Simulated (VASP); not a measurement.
# Shielding tensors and field gradients of AlN, part 2 of 4

Aim: NMR shielding tensors and field gradients of AlN. The cell is of the zinc-blende type, one of the forms listed for this formula, which need not be the common one. The start is a computed cell from the Materials Project.

VASP 6.6.1, plane waves and PAW; the level of theory is named at each step.

So far. Step 2 (Ground state): The cell has a gap of 3.41 eV on this mesh and a pressure of -2.4 GPa, which holds the misfit of the given cell and coordinates with this functional, and any error of cutoff, mesh and data sets.

### Step 3. Shielding tensors

This step: chemical shifts by linear response (GIPAW), LDA; plane waves and PAW (Al, N) (VASP 6.6.1).

LCHIMAG computes the induced currents by linear response. It needs tightly converged orbitals and a cutoff well above the default; LEFG adds the field gradients at no cost.

Input file INCAR:

```
SYSTEM = AlN
PREC = Accurate
ENCUT = 560
EDIFF = 1E-09
NELM = 100
ISMEAR = 0
SIGMA = 0.01
LREAL = .FALSE.
ALGO = Normal
GGA = CA
NBANDS = 10
LWAVE = .FALSE.
LCHARG = .FALSE.
KPAR = 2
LCHIMAG = .TRUE.
LEFG = .TRUE.
DQ = 0.001
ICHIBARE = 1
LNMR_SYM_RED = .TRUE.
```

Input file POSCAR:

```
AlN
1.0
    0.0000000000      2.1839935596      2.1839935596
    2.1839935596      0.0000000000      2.1839935596
    2.1839935596      2.1839935596      0.0000000000
Al N
1 1
Direct
    0.0000000000      0.0000000000      0.0000000000
    0.2500000000      0.2500000000      0.2500000000
```

Input file KPOINTS:

```
Automatic mesh
0
Gamma
8 8 8
0 0 0
```

The projector-augmented-wave data sets are Al and N (LDA family, release 64).

Command:

```sh
$ mpirun -np 2 vasp_std
```

The log of the run:

```text
[banner, memory and clock lines left out]
running    2 mpi-ranks, on    1 nodes
 distrk:  each k-point on    1 cores,    2 groups
 distr:  one band on    1 cores,    1 groups

 POSCAR found type information on POSCAR AlN
 POSCAR found :  2 types and       2 ions
 LDA part: xc-table for (Slater(with rela. corr.)+CA(PZ))
 , standard interpolation
 POSCAR, INCAR and KPOINTS ok, starting setup
 FFT: planning ... GRIDC
 FFT: planning ... GRID_SOFT
 FFT: planning ... GRID
 WAVECAR not read
 entering main loop
       N       E                     dE             d eps       ncg     rms          rms(c)
DAV:   1     0.928821498448E+01    0.92882E+01   -0.42023E+03   604   0.722E+02
DAV:   2    -0.181175068778E+02   -0.27406E+02   -0.25945E+02   708   0.131E+02
DAV:   3    -0.188976251488E+02   -0.78012E+00   -0.77901E+00   696   0.212E+01
DAV:   4    -0.189008015677E+02   -0.31764E-02   -0.31763E-02   656   0.163E+00
DAV:   5    -0.189008290578E+02   -0.27490E-04   -0.27490E-04   680   0.145E-01    0.865E+00
DAV:   6    -0.164469055319E+02    0.24539E+01   -0.13301E+01   602   0.192E+01    0.298E+00
DAV:   7    -0.164018347705E+02    0.45071E-01   -0.87539E-02   640   0.259E+00    0.192E+00
DAV:   8    -0.163729352849E+02    0.28899E-01   -0.29605E-02   614   0.167E+00    0.358E-01
DAV:   9    -0.163726152488E+02    0.32004E-03   -0.11726E-03   652   0.232E-01    0.179E-01
DAV:  10    -0.163726355882E+02   -0.20339E-04   -0.59867E-05   638   0.593E-02    0.422E-02
DAV:  11    -0.163726342580E+02    0.13301E-05   -0.12946E-06   658   0.893E-03    0.865E-03
DAV:  12    -0.163726342506E+02    0.74502E-08   -0.36492E-08   678   0.159E-03    0.118E-03
DAV:  13    -0.163726342472E+02    0.33750E-08   -0.15993E-08   652   0.842E-04    0.879E-05
DAV:  14    -0.163726342478E+02   -0.61681E-09   -0.14134E-10   328   0.109E-04
ion   1
     0.0000000    -0.0000000    -0.0000000     0.0000000    -0.0000000    -0.0000000
     0.0000349    -0.0000000    -0.0000000     0.0000000    -0.0000000    -0.0000000
     0.0000480    -0.0000000    -0.0000000     0.0000000    -0.0000000    -0.0000000
     0.0000661    -0.0000000    -0.0000000     0.0000000    -0.0000000    -0.0000000
     0.0000910    -0.0000000    -0.0000000     0.0000000    -0.0000000    -0.0000000

     0.0000000    -0.0000000    -0.0000000     0.0000000    -0.0000000    -0.0000000
     0.0000349    -0.0000000    -0.0000000     0.0000000    -0.0000000    -0.0000000
     0.0000480    -0.0000000    -0.0000000     0.0000000    -0.0000000    -0.0000000
     0.0000661    -0.0000000    -0.0000000     0.0000000    -0.0000000    -0.0000000
     0.0000910    -0.0000000    -0.0000000     0.0000000    -0.0000000    -0.0000000

ion   2
     0.0000000    -0.0000000    -0.0000000    -0.0000000    -0.0000000    -0.0000000
     0.0000281    -0.0000000    -0.0000000    -0.0000000    -0.0000000    -0.0000000
     0.0000381    -0.0000000    -0.0000000    -0.0000000    -0.0000000    -0.0000000
     0.0000517    -0.0000000    -0.0000000    -0.0000000    -0.0000000    -0.0000000
     0.0000701    -0.0000000    -0.0000000    -0.0000000    -0.0000000    -0.0000000

     0.0000000    -0.0000000    -0.0000000    -0.0000000    -0.0000000    -0.0000000
     0.0000281    -0.0000000    -0.0000000    -0.0000000    -0.0000000    -0.0000000
     0.0000381    -0.0000000    -0.0000000    -0.0000000    -0.0000000    -0.0000000
     0.0000517    -0.0000000    -0.0000000    -0.0000000    -0.0000000    -0.0000000
     0.0000701    -0.0000000    -0.0000000    -0.0000000    -0.0000000    -0.0000000

   1 F= -.16372634E+02 E0= -.16372634E+02  d E =-.207854E-82
DAV:   1     0.554563664255E+01    0.55456E+01    0.00000E+00     0   0.000E+00
DAV:   2     0.554563664255E+01    0.00000E+00    0.00000E+00     0   0.000E+00
BDIR= 1  IDIR= 2  IQ= -1
DAV:   1     0.110968661519E+02    0.11097E+02   -0.11107E-02   624   0.495E-01
DAV:   2     0.110968482355E+02   -0.17916E-04   -0.17916E-04   626   0.103E-01
DAV:   3     0.110968481782E+02   -0.57316E-07   -0.57325E-07   728   0.748E-03
DAV:   4     0.110968481778E+02   -0.40229E-09   -0.39252E-09   638   0.532E-04
       N       E                     dE             d eps       ncg     rms
RMM:   1    -0.237705824892E+02   -0.23771E+02   -0.38734E+01  1253   0.277E+01
RMM:   2    -0.243658724335E+02   -0.59529E+00   -0.11260E+00  1323   0.390E+00
RMM:   3    -0.243895917739E+02   -0.23719E-01   -0.21316E-02  1327   0.566E-01
RMM:   4    -0.243904792127E+02   -0.88744E-03   -0.13765E-03  1352   0.114E-01
RMM:   5    -0.243905418239E+02   -0.62611E-04   -0.89258E-05  1360   0.248E-02
RMM:   6    -0.243905466647E+02   -0.48408E-05   -0.72296E-06  1363   0.629E-03
RMM:   7    -0.243905470585E+02   -0.39374E-06   -0.66959E-07  1316   0.156E-03
RMM:   8    -0.243905470978E+02   -0.39339E-07   -0.54186E-08  1180   0.438E-04
RMM:   9    -0.243905471013E+02   -0.35013E-08   -0.67823E-09  1075   0.132E-04
RMM:  10    -0.243905471017E+02   -0.40724E-09   -0.53809E-10  1029   0.554E-05
BDIR= 1  IDIR= 2  IQ=  0
DAV:   1     0.110912562805E+02    0.11091E+02   -0.11733E-11   306   0.279E-05
DAV:   2     0.110912562805E+02   -0.28237E-10   -0.16519E-13   308   0.102E-05
       N       E                     dE             d eps       ncg     rms
RMM:   1    -0.237809911103E+02   -0.23781E+02   -0.38806E+01  1252   0.277E+01
RMM:   2    -0.243777862414E+02   -0.59680E+00   -0.11244E+00  1319   0.390E+00
RMM:   3    -0.244015549054E+02   -0.23769E-01   -0.21356E-02  1311   0.566E-01
RMM:   4    -0.244024426878E+02   -0.88778E-03   -0.13793E-03  1330   0.114E-01
RMM:   5    -0.244025052918E+02   -0.62604E-04   -0.88697E-05  1318   0.246E-02
RMM:   6    -0.244025101055E+02   -0.48137E-05   -0.72136E-06  1326   0.623E-03
RMM:   7    -0.244025104982E+02   -0.39266E-06   -0.66511E-07  1250   0.153E-03
RMM:   8    -0.244025105372E+02   -0.38996E-07   -0.53967E-08  1118   0.430E-04
RMM:   9    -0.244025105407E+02   -0.34824E-08   -0.67200E-09  1006   0.131E-04
RMM:  10    -0.244025105411E+02   -0.40275E-09   -0.53528E-10   972   0.547E-05
BDIR= 1  IDIR= 2  IQ=  1
DAV:   1     0.110855361311E+02    0.11086E+02   -0.11093E-02   620   0.495E-01
DAV:   2     0.110855182491E+02   -0.17882E-04   -0.17882E-04   628   0.103E-01
DAV:   3     0.110855181919E+02   -0.57214E-07   -0.57249E-07   712   0.747E-03
DAV:   4     0.110855181914E+02   -0.44479E-09   -0.42509E-09   638   0.563E-04
       N       E                     dE             d eps       ncg     rms
RMM:   1    -0.237915720719E+02   -0.23792E+02   -0.38879E+01  1253   0.277E+01
RMM:   2    -0.243899983273E+02   -0.59843E+00   -0.11231E+00  1325   0.390E+00
RMM:   3    -0.244138270998E+02   -0.23829E-01   -0.21408E-02  1331   0.566E-01
[...]
RLQ:   3    -0.189309763273E+00   -0.27917E-03   -0.15938E-04  1271   0.458E-02
RLQ:   4    -0.189316509555E+00   -0.67463E-05   -0.13086E-05  1298   0.919E-03
RLQ:   5    -0.189317092205E+00   -0.58265E-06   -0.62094E-07  1233   0.212E-03
RLQ:   6    -0.189317122124E+00   -0.29919E-07   -0.61039E-08  1134   0.540E-04
RLQ:   7    -0.189317125340E+00   -0.32158E-08   -0.40484E-09  1067   0.151E-04
RLQ:   8    -0.189317125547E+00   -0.20712E-09   -0.40461E-10   981   0.553E-05
BDIR= 3  IDIR= 1  IQ= -1
DAV:   1     0.110987105406E+02    0.11099E+02   -0.11067E-02   620   0.500E-01
DAV:   2     0.110986937635E+02   -0.16777E-04   -0.16777E-04   632   0.100E-01
DAV:   3     0.110986937115E+02   -0.52084E-07   -0.52086E-07   714   0.707E-03
DAV:   4     0.110986937111E+02   -0.33805E-09   -0.37124E-09   652   0.521E-04
       N       E                     dE             d eps       ncg     rms
RMM:   1    -0.291677691410E+02   -0.29168E+02   -0.60961E+01  1265   0.298E+01
RMM:   2    -0.303695085406E+02   -0.12017E+01   -0.22826E+00  1337   0.537E+00
RMM:   3    -0.304380552106E+02   -0.68547E-01   -0.52809E-02  1330   0.883E-01
RMM:   4    -0.304403576550E+02   -0.23024E-02   -0.46235E-03  1358   0.202E-01
RMM:   5    -0.304405712059E+02   -0.21355E-03   -0.22400E-04  1361   0.472E-02
RMM:   6    -0.304405822520E+02   -0.11046E-04   -0.23700E-05  1375   0.125E-02
RMM:   7    -0.304405834367E+02   -0.11846E-05   -0.12459E-06  1313   0.316E-03
RMM:   8    -0.304405835003E+02   -0.63585E-07   -0.13814E-07  1215   0.870E-04
RMM:   9    -0.304405835077E+02   -0.74495E-08   -0.80653E-09  1153   0.240E-04
RMM:  10    -0.304405835081E+02   -0.42899E-09   -0.94767E-10  1116   0.803E-05
BDIR= 3  IDIR= 1  IQ=  0
DAV:   1     0.110912562805E+02    0.11091E+02   -0.11808E-11   306   0.279E-05
DAV:   2     0.110912562805E+02    0.23395E-10   -0.17022E-14   308   0.102E-05
       N       E                     dE             d eps       ncg     rms
RMM:   1    -0.291786173729E+02   -0.29179E+02   -0.60959E+01  1265   0.298E+01
RMM:   2    -0.303805180915E+02   -0.12019E+01   -0.22888E+00  1321   0.538E+00
RMM:   3    -0.304493306683E+02   -0.68813E-01   -0.52921E-02  1323   0.883E-01
RMM:   4    -0.304516404517E+02   -0.23098E-02   -0.46497E-03  1330   0.202E-01
RMM:   5    -0.304518552421E+02   -0.21479E-03   -0.22463E-04  1318   0.473E-02
RMM:   6    -0.304518663158E+02   -0.11074E-04   -0.23836E-05  1344   0.125E-02
RMM:   7    -0.304518675064E+02   -0.11906E-05   -0.12445E-06  1257   0.316E-03
RMM:   8    -0.304518675698E+02   -0.63399E-07   -0.13843E-07  1161   0.871E-04
RMM:   9    -0.304518675773E+02   -0.74504E-08   -0.79786E-09  1093   0.241E-04
RMM:  10    -0.304518675777E+02   -0.42310E-09   -0.94207E-10  1051   0.804E-05
BDIR= 3  IDIR= 1  IQ=  1
DAV:   1     0.110836738949E+02    0.11084E+02   -0.11059E-02   618   0.500E-01
DAV:   2     0.110836570997E+02   -0.16795E-04   -0.16795E-04   630   0.100E-01
DAV:   3     0.110836570476E+02   -0.52136E-07   -0.52093E-07   712   0.707E-03
DAV:   4     0.110836570472E+02   -0.38128E-09   -0.37115E-09   652   0.522E-04
       N       E                     dE             d eps       ncg     rms
RMM:   1    -0.291885475691E+02   -0.29189E+02   -0.60949E+01  1265   0.298E+01
RMM:   2    -0.303906692254E+02   -0.12021E+01   -0.22952E+00  1338   0.538E+00
RMM:   3    -0.304597479475E+02   -0.69079E-01   -0.53038E-02  1330   0.884E-01
RMM:   4    -0.304620650428E+02   -0.23171E-02   -0.46757E-03  1358   0.202E-01
RMM:   5    -0.304622810609E+02   -0.21602E-03   -0.22526E-04  1361   0.474E-02
RMM:   6    -0.304622921624E+02   -0.11102E-04   -0.23973E-05  1371   0.126E-02
RMM:   7    -0.304622933590E+02   -0.11966E-05   -0.12432E-06  1311   0.317E-03
RMM:   8    -0.304622934222E+02   -0.63221E-07   -0.13872E-07  1210   0.874E-04
RMM:   9    -0.304622934297E+02   -0.74517E-08   -0.78952E-09  1149   0.241E-04
RMM:  10    -0.304622934301E+02   -0.41765E-09   -0.93876E-10  1117   0.805E-05
BDIR= 3  IDIR= 2  IQ= -1
DAV:   1     0.110968661519E+02    0.11097E+02   -0.11107E-02   624   0.495E-01
DAV:   2     0.110968482355E+02   -0.17916E-04   -0.17916E-04   626   0.103E-01
DAV:   3     0.110968481782E+02   -0.57317E-07   -0.57325E-07   728   0.748E-03
DAV:   4     0.110968481778E+02   -0.36852E-09   -0.39253E-09   638   0.532E-04
       N       E                     dE             d eps       ncg     rms
RMM:   1    -0.293218694131E+02   -0.29322E+02   -0.62439E+01  1246   0.301E+01
RMM:   2    -0.305777418746E+02   -0.12559E+01   -0.21913E+00  1327   0.531E+00
RMM:   3    -0.306433084977E+02   -0.65567E-01   -0.50184E-02  1318   0.883E-01
RMM:   4    -0.306454591834E+02   -0.21507E-02   -0.42051E-03  1349   0.197E-01
RMM:   5    -0.306456549510E+02   -0.19577E-03   -0.20850E-04  1347   0.456E-02
RMM:   6    -0.306456651703E+02   -0.10219E-04   -0.21749E-05  1360   0.119E-02
RMM:   7    -0.306456662719E+02   -0.11016E-05   -0.11557E-06  1301   0.301E-03
RMM:   8    -0.306456663309E+02   -0.59004E-07   -0.12898E-07  1189   0.830E-04
RMM:   9    -0.306456663378E+02   -0.69789E-08   -0.74119E-09  1122   0.232E-04
RMM:  10    -0.306456663382E+02   -0.39518E-09   -0.88869E-10  1095   0.793E-05
BDIR= 3  IDIR= 2  IQ=  0
DAV:   1     0.110912562805E+02    0.11091E+02   -0.11833E-11   306   0.279E-05
DAV:   2     0.110912562805E+02    0.32738E-11    0.26994E-13   308   0.102E-05
       N       E                     dE             d eps       ncg     rms
RMM:   1    -0.292774622529E+02   -0.29277E+02   -0.62258E+01  1246   0.301E+01
RMM:   2    -0.305280589221E+02   -0.12506E+01   -0.21794E+00  1313   0.530E+00
RMM:   3    -0.305931504874E+02   -0.65092E-01   -0.49908E-02  1310   0.881E-01
RMM:   4    -0.305952881729E+02   -0.21377E-02   -0.41730E-03  1322   0.197E-01
RMM:   5    -0.305954824024E+02   -0.19423E-03   -0.20734E-04  1316   0.454E-02
RMM:   6    -0.305954925763E+02   -0.10174E-04   -0.21593E-05  1339   0.119E-02
RMM:   7    -0.305954936711E+02   -0.10948E-05   -0.11554E-06  1253   0.299E-03
RMM:   8    -0.305954937302E+02   -0.59111E-07   -0.12861E-07  1146   0.826E-04
RMM:   9    -0.305954937372E+02   -0.69745E-08   -0.74889E-09  1065   0.231E-04
RMM:  10    -0.305954937376E+02   -0.40031E-09   -0.89171E-10  1032   0.788E-05
BDIR= 3  IDIR= 2  IQ=  1
DAV:   1     0.110855361311E+02    0.11086E+02   -0.11093E-02   620   0.495E-01
DAV:   2     0.110855182491E+02   -0.17882E-04   -0.17882E-04   628   0.103E-01
DAV:   3     0.110855181918E+02   -0.57235E-07   -0.57249E-07   712   0.747E-03
DAV:   4     0.110855181914E+02   -0.41566E-09   -0.42506E-09   638   0.563E-04
       N       E                     dE             d eps       ncg     rms
RMM:   1    -0.292329223099E+02   -0.29233E+02   -0.62074E+01  1248   0.301E+01
RMM:   2    -0.304779749441E+02   -0.12451E+01   -0.21664E+00  1329   0.529E+00
RMM:   3    -0.305425686755E+02   -0.64594E-01   -0.49620E-02  1316   0.879E-01
RMM:   4    -0.305446928385E+02   -0.21242E-02   -0.41398E-03  1350   0.196E-01
RMM:   5    -0.305448854886E+02   -0.19265E-03   -0.20631E-04  1347   0.452E-02
RMM:   6    -0.305448956158E+02   -0.10127E-04   -0.21429E-05  1365   0.118E-02
RMM:   7    -0.305448967034E+02   -0.10877E-05   -0.11550E-06  1304   0.298E-03
RMM:   8    -0.305448967627E+02   -0.59223E-07   -0.12823E-07  1189   0.822E-04
RMM:   9    -0.305448967696E+02   -0.69703E-08   -0.75696E-09  1123   0.229E-04
RMM:  10    -0.305448967700E+02   -0.40591E-09   -0.89729E-10  1095   0.784E-05
       N       E                     dE             d eps       ncg     rms
RLQ:   1    -0.199307165333E+00   -0.19931E+00   -0.39367E-01   824   0.267E+00
RLQ:   2    -0.204667097302E+00   -0.53599E-02   -0.11683E-02  1095   0.326E-01
RLQ:   3    -0.205011752243E+00   -0.34465E-03   -0.20569E-04  1102   0.427E-02
RLQ:   4    -0.205021019125E+00   -0.92669E-05   -0.15070E-05  1119   0.851E-03
RLQ:   5    -0.205021759356E+00   -0.74023E-06   -0.86123E-07  1034   0.194E-03
RLQ:   6    -0.205021801308E+00   -0.41951E-07   -0.82161E-08   919   0.512E-04
RLQ:   7    -0.205021805598E+00   -0.42900E-08   -0.52567E-09   855   0.144E-04
RLQ:   8    -0.205021805858E+00   -0.25987E-09   -0.51063E-10   774   0.545E-05
```

It took 39 s on 2 MPI ranks of Intel Xeon Platinum 8488C (Sapphire Rapids), shared host; peak memory 0.29 GiB.

OUTCAR, selected parts (step 3):

```text
The static configuration has the point symmetry T_d .

 Found     29 irreducible k-points:

   k-points           NKPTS =     29   k-points in BZ     NKDIM =     29   number of bands    NBANDS=     10

   ENCUT  =  560.0 eV  41.16 Ry    6.42 a.u.   5.96  5.96  5.96*2*pi/ulx,y,z

   NELECT =       8.0000    total number of electrons

  Total       -0.3933059     -0.3933059     -0.3933059     -0.0000000      0.0000000     -0.0000000
  in kB      -30.2452360    -30.2452360    -30.2452360     -0.0000000      0.0000000     -0.0000000
  external PRESSURE =     -30.2452360 kB  Pullay stress =       0.0000000 kB

  energy-cutoff  :      560.00
  volume of cell :       20.83
      direct lattice vectors                 reciprocal lattice vectors
     0.000000000  2.183993560  2.183993560    -0.228938404  0.228938404  0.228938404
     2.183993560  0.000000000  2.183993560     0.228938404 -0.228938404  0.228938404
     2.183993560  2.183993560  0.000000000     0.228938404  0.228938404 -0.228938404

 POSITION                                       TOTAL-FORCE (eV/Angst)
 -----------------------------------------------------------------------------------
      0.00000      0.00000      0.00000         0.000000     -0.000000      0.000000
      1.09200      1.09200      1.09200        -0.000000      0.000000     -0.000000
 -----------------------------------------------------------------------------------
    total drift:                               -0.000000     -0.000000     -0.000000

 Electric field gradients after diagonalization (V/A^2)
 (convention: |V_zz| > |V_xx| > |V_yy|)
----------------------------------------------------------------------
 ion       V_xx      V_yy      V_zz     asymmetry (V_yy - V_xx)/ V_zz
----------------------------------------------------------------------
   1      -0.000    -0.000     0.000       0.000
   2       0.001     0.001    -0.001       0.000
----------------------------------------------------------------------

  ORBITAL MAGNETIC SUSCEPTIBILITY, excluding core contribution
 -------------------------------------------------------------
  Approximate magnetic susceptibility, pGv (10^-6 cm^3/mole)
     1        -14.093059         -0.000000          0.000000
     2          0.000000        -14.093059          0.000000
     3         -0.000000         -0.000000        -14.093059
 -------------------------------------------------------------
  Approximate magnetic susceptibility, vGv (10^-6 cm^3/mole)
     1        -12.097235          0.000000         -0.000000
     2         -0.000000        -12.097235          0.000000
     3         -0.000000          0.000000        -12.097235

  CSA tensor (J. Mason, Solid State Nucl. Magn. Reson. 2, 285 (1993))
  for chemical shielding  (including the isotropic core contribution)

  BDIR labels direction of applied magnetic field (i.e. B0)
  For BDIR==1, B0 along x-axis, etc.
  Induced field listed along cartesian directions for each BDIR
 ------------------------------------------------------------------------------------------
                 EXCLUDING G=0 CONTRIBUTION              INCLUDING G=0 CONTRIBUTION
 ------------------------------------------------------------------------------------------
  ion  BDIR            X           Y           Z                X           Y           Z
          (   iso_shield        span        skew ) (   iso_shield        span        skew )
 ------------------------------------------------------------------------------------------
    1     1     413.4655      0.0000      0.0000         424.9464      0.0000      0.0000
          2       0.0000    413.4655     -0.0000          -0.0000    424.9464     -0.0000
          3       0.0000     -0.0000    413.4655           0.0000     -0.0000    424.9464
          (     413.4655      0.0000      0.0000 ) (     424.9464      0.0000      0.0000 )

    2     1      91.2805      0.0000     -0.0000         102.7613      0.0000     -0.0000
          2      -0.0000     91.2805      0.0000          -0.0000    102.7613      0.0000
          3      -0.0000     -0.0000     91.2805          -0.0000     -0.0000    102.7613
          (      91.2805      0.0000      0.0000 ) (     102.7613      0.0000      0.0000 )
 ------------------------------------------------------------------------------------------

[... 4 parts as in an earlier step ...]

[... 2 further parts left out ...]
```

This step gave:

| Property | Result |
| --- | --- |
| free energy (TOTEN) | -16.37 eV |
| Fermi energy | 5.843 eV |
| pressure | -3.025 GPa |
| gap on the k-mesh | 3.223 eV |
| least direct gap on the k-mesh | 4.235 eV |

Valence and core; the G = 0 term is that of a spherical sample. NMR shielding, by row:

| atom | isotropic shielding (ppm) | span (ppm) | skew | isotropic shielding without the G = 0 term (ppm) |
| --- | --- | --- | --- | --- |
| Al1 | 424.9 | 0 | - | 413.5 |
| N2 | 102.8 | 0 | - | 91.28 |

Ordered as |Vzz| ≥ |Vxx| ≥ |Vyy|, the program's way. Electric field gradients, by row:

| atom | Vxx (V/Å²) | Vyy (V/Å²) | Vzz (V/Å²) | asymmetry |
| --- | --- | --- | --- | --- |
| Al1 | 0 | 0 | 0 | - |
| N2 | 0.001 | 0.001 | -0.001 | - |

(Continued in part 3 of 4.)

[Lines on the potential files, build, host, timing and source positions are cut from VASP's logs without a mark.]

[Logs are printed without paths, hosts, clocks, repeated set-up lines and the standing remarks that a program may print on its own settings, such as how far it seeks lower states.]

[Hosts, paths, dates, database ids (printed as entryN), source tags and the programs' standing remarks are cut or masked in the printed files.]
